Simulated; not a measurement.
# Equation of state of arsenic, dhcp

Level of theory: DFT, revPBE, plane waves (420 eV) with PAW, scalar-relativistic. The PAW files were generated under PBE, with cores re-solved for the functional.

The cell is scaled uniformly from the relaxed one, with fractional coordinates and shape fixed. Energies are extrapolated to zero smearing, pressures are those at the given smearing. Magnetic state: spin not included.

| V (Å³/atom) | E − E₀ (meV/atom) | P (GPa) |
| --- | --- | --- |
| 17.227 | 81.7 | 12.82 |
| 18.011 | 32.9 | 7.53 |
| 18.794 | 7.2 | 3.31 |
| 19.577 | 0.0 | -0.08 |
| 20.360 | 7.8 | -2.82 |
| 21.143 | 27.6 | -5.03 |
| 21.926 | 57.2 | -6.80 |

Q: Fit a third-order Birch-Murnaghan equation.

A: V₀ = 19.53 Å³/atom, B₀ = 77 GPa, B₀′ = 4.4.

Run times: 7 timed runs behind this (revPBE equation of state; inputs of 4 atoms) took 3.5 to 5.6 s of wall time each (median 4.3 s), on 2 threads of Intel Xeon Platinum 8488C (Sapphire Rapids). The hosts were shared, and the program was a development build.
